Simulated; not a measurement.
Level of theory: DFT PBE, scalar-relativistic, plane waves, PAW. All cells share a 420 eV cutoff and Γ-centred k meshes spaced about 0.3 Å⁻¹ or finer (0.25 for metals, 2π included). Collinear spin in cells that started with moments and kept them past the coarse steps, no spin elsewhere.

All energies are static (0 K, no zero-point motion). All come from trial cells, and lower structures may exist.

Task: These unrelaxed guesses for NaLaMnMoO₆ are each relaxed within their symmetry. Order them by the energy at which they end, lowest first.
A.

```xyz
10
Lattice="4.6661 -2.6723 0.0000 4.6661 2.6723 0.0000 -3.1296 0.0000 4.4386" Properties=species:S:1:pos:R:3 pbc="T T T"
Na    7.7746    0.0000    2.1986
La    1.6058    0.0000    1.0488
Mn    4.6416    0.0000    3.3521
Mo    4.6699    0.0000    0.0080
O     5.9089    0.0000    1.3695
O     3.6127    1.2534    0.8735
O     2.5217    1.3366    3.6304
O     2.5217   -1.3366    3.6304
O     3.6127   -1.2534    0.8735
O     0.3746    0.0000    2.9889
```

B.

```xyz
20
Lattice="5.6000 0.0000 0.0000 0.0000 5.6500 0.0000 -0.0141 0.0000 8.1000" Properties=species:S:1:pos:R:3 pbc="T T T"
Na    2.7334    2.5990    6.0750
Na    2.8525    3.0510    2.0250
La    0.0454    5.4240    6.0750
La    5.5405    0.2260    2.0250
Mn    2.8000    0.0000    0.0000
Mn   -0.0071    2.8250    4.0500
Mo    0.0000    2.8250    0.0000
Mo    2.7929    0.0000    4.0500
O     5.1412    2.9380    6.1803
O     0.4446    2.7120    1.9197
O     1.5825    3.9268    7.7355
O     4.0034    1.7233    0.3645
O     1.0786    1.2147    7.6950
O     4.5073    4.4353    0.4050
O     2.3483    5.5370    2.1303
O     3.2376    0.1130    5.9697
O     1.1963    1.1018    4.4145
O     4.3896    4.5483    3.6855
O     1.7002    4.0397    4.4550
O     3.8856    1.6102    3.6450
```

Result: B (ends in C2/c, 0 meV/atom), A (ends in Cm, 104 meV/atom).

No Hubbard U is applied to the 3d shell of Mn. Another magnetic order may lie lower. Cells relaxed within their symmetry can be saddle points. Some candidate types were left out of the draw beforehand, so a known form may be missing.

Cost: 4 of the runs behind this (PBE cell relaxation; inputs of 10 to 20 atoms) needed 50 s to 14 min of wall time each, on 1 to 16 threads of Intel Xeon 6975P-C (Granite Rapids). Launch command of the longest: `dft run input.yaml --threads 1 --pin off --max-ram 2816MiB --backend cpu --events-out ev --progress --plain --runs-dir out`. The hosts were shared, so the times are rough. The program was a development build.
